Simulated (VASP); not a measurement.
Runs of VASP 6.6.1 on Hg. Symmetry: Im-3m, No. 229, cubic system. The conventional cell has a = 3.892 Å, b = 3.892 Å, c = 3.892 Å, α = 90.00°, β = 90.00°, γ = 90.00°. Hg (site symmetry m-3m) has 8 Hg at 3.37 Å as nearest neighbours. 

```tsv
task	cell	smearing	gap on the mesh (eV)	pressure (GPa)
single point	as given	methfessel-paxton 0.2 eV	none	0.1
electric field gradients	x and y stretched by -2 %, z held, crystal datasets	fermi-dirac 0.05 eV	none	(a)
single point	as given	fermi-dirac 0.15 eV	none	0.0
electric field gradients	xy shear strain of +4 %, crystal datasets	fermi-dirac 0.05 eV	none	0.1
```

Alike in all rows: level PBE; potentials or basis VASP PAW PBE potentials, release 64 (Hg); no spin polarisation; k mesh 16 × 16 × 16; cutoff (eV) 520.

Q: Fill in the values left out.

A: (a) 0.4.

A k mesh can miss the band edges, and the runs leave out spin-orbit coupling on Hg.

A gap of «none» marks a metal or a gap under the smearing width.

Timing: 4 timed runs behind this needed 16 to 90 s of wall time each, on one MPI rank of Intel Xeon 6975P-C (Granite Rapids). Launch command: `mpirun -np 1 vasp_std > vasp.out`. The hosts were shared, so the times are rough.
